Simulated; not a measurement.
The calculation used an electronic-structure code, DFT PBE, scalar-relativistic, plane waves, PAW. All cells share a 420 eV cutoff and Γ-centred k meshes spaced at most about 0.3 Å⁻¹ (2π included). No spin polarisation in the final relaxations.

Each of these unrelaxed guesses is relaxed in cell and atoms within its symmetry. A guess keeps its type if space group and coordination stay and the shape of the cell changes little (axis ratios within about 15 %, angles within 6°); the volume may change.

1. AlB2As3

Space group I-4m2 (No. 119). a = 3.644 Å, b = 3.644 Å, c = 15.461 Å, α = 90.00°, β = 90.00°, γ = 90.00°
| atom | site | symmetry | x | y | z |
| --- | --- | --- | --- | --- | --- |
| Al | 2b | -4m2 | 0.5000 | 0.5000 | 0.0000 |
| B | 4e | 2mm. | 0.5000 | 0.5000 | 0.3333 |
| As | 4f | 2mm. | 0.0000 | 0.5000 | 0.0833 |
| As | 2d | -4m2 | 0.5000 | 0.0000 | 0.2500 |

2. Cd3TeO2

Space group R-3m:H (No. 166). a = 5.721 Å, b = 5.721 Å, c = 12.546 Å, α = 90.00°, β = 90.00°, γ = 120.00°
```json
{"atom": "Cd", "site": "9d", "symmetry": ".2/m", "x": "0.3333", "y": "0.1667", "z": "0.1667"}
{"atom": "Te", "site": "3a", "symmetry": "-3m", "x": "0.0000", "y": "0.0000", "z": "0.0000"}
{"atom": "O", "site": "6c", "symmetry": "3m", "x": "0.3333", "y": "0.6667", "z": "0.0378"}
```

3. Cd4SeS3

Space group P-43m (No. 215). a = 5.800 Å, b = 5.800 Å, c = 5.800 Å, α = 90.00°, β = 90.00°, γ = 90.00°
```
atom  site  symmetry       x       y       z
  Cd    4e       .3m  0.2500  0.7500  0.2500
  Se    1b      -43m  0.5000  0.5000  0.5000
   S    3d     -42.m  0.5000  0.0000  0.0000
```

**Question.** Which guesses survive the relaxation?

**Answer.** Guesses 1 and 3 keep their type.

| guess | kept | start group | end group | V start (Å³/atom) | V end | b/a and c/a, end over start | nearest neighbours start | nearest neighbours end |
| --- | --- | --- | --- | --- | --- | --- | --- | --- |
| 1 | yes | I-4m2 | I-4m2 | 17.1 | 16.8 | 1.00, 1.04 | Al 4, As 4, B 4 | Al 4, As 4, B 4 |
| 2 | no | R-3m | R-3m | 19.8 | 30.9 | 1.00, 0.99 | Cd 8, O 16, Te 6 | Cd 2, O 3, Te 8 |
| 3 | yes | P-43m | P-43m | 24.4 | 26.9 | 1.00, 1.00 | Cd 4, S 4, Se 4 | Cd 4, S 4, Se 4 |

Neighbours count within 15 % of an atom's shortest distance; end groups are read at 0.02 Å (0.05 Å in metals).

Spin–orbit coupling, which can matter for Te, is left out. Cells relaxed within their symmetry can be saddle points.

Cost: 3 of the runs behind this (PBE cell relaxation; inputs of 6 to 8 atoms) took 21 to 71 s of wall time each, on one thread of AMD EPYC 9R45 (Zen 5) or Intel Xeon Platinum 8488C (Sapphire Rapids). Launch command: `dft run input.yaml --threads 1 --pin off --max-ram 2560MiB --backend cpu --events-out ev --progress --plain --runs-dir out`. The hosts were shared, and the program was a development build.
